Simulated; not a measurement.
The elements of this relaxed trial crystal are hidden behind letters.

```
lattice vectors (Å)
   5.9125    0.0000    0.0000
   0.0000    5.9125    0.0000
   0.0000    0.0000    5.9125
fractional positions
X 0.0000 0.0000 0.0000
Z 0.0000 0.5000 0.5000
Z 0.5000 0.0000 0.5000
Z 0.5000 0.5000 0.0000
Q 0.2727 0.2727 0.7273
Q 0.2727 0.7273 0.2727
Q 0.7273 0.2727 0.2727
Q 0.7273 0.7273 0.7273
```

All numbers below come from DFT PBE, scalar-relativistic, plane waves, PAW. Plane waves to 420 eV, a 6×6×6 mesh through Γ for the 8-atom cell and 0.10 eV Gaussian smearing; no spin polarisation.

| Item | Value |
| --- | --- |
| Space group | P-43m (No. 215) |
| Conventional cell | a = 5.913 Å |
| Volume per atom | 25.84 Å³ |
| Density | 5.71 g/cm³ |
| Energy over the elements | −0.18 eV/atom |
| Gap on the 6×6×6 mesh of the 8-atom cell | 0 eV (a metal) |

Energies are uncorrected and count from the elements' standard states at the same level.

Task: X is an s-block element of period 3, Z is a d-block element of period 4 and Q is a p-block element of period 5. Which elements are they?

Result: X = Mg, Z = Ni, Q = Te, so the formula is MgNi3Te4. Density times volume gives a mean mass of 5.71 × 25.84/1.6605 = 88.9 u per atom, and this set has 88.8 u. Mg is surrounded by 4 Te at 2.79 Å; Ni is surrounded by 4 Te at 2.49 Å; Te is surrounded by 3 Ni at 2.49 Å and 1 Mg at 2.79 Å. Other sets within the hints have nearly the same mass, so mass alone doesn't settle it; this one was computed.

Spin–orbit coupling, which can matter for Te, is left out. Trial moments died out on the coarse mesh, so the last step has no spin; another magnetic start might hold. Symmetry constrained the relaxation, so the result can be a saddle point. Another cell of MgNi3Te4 relaxed alike, in P-3m1, lies 83 meV/atom lower, so this cell isn't the stable form at this level.

Wall times with 8 atoms in the input, where recorded: PBE single point, 36 s; PBE cell relaxation (3 runs), 1.9 to 5.1 min each. They ran on one thread of Intel Xeon Platinum 8259CL (Skylake/Cascade Lake). Launch command: `dft run input.yaml --threads 1 --pin off --max-ram 2560MiB --backend cpu --events-out ev --progress --plain --runs-dir out`. Each time covers all that its run computed. The hosts were shared, and the program was a development build.
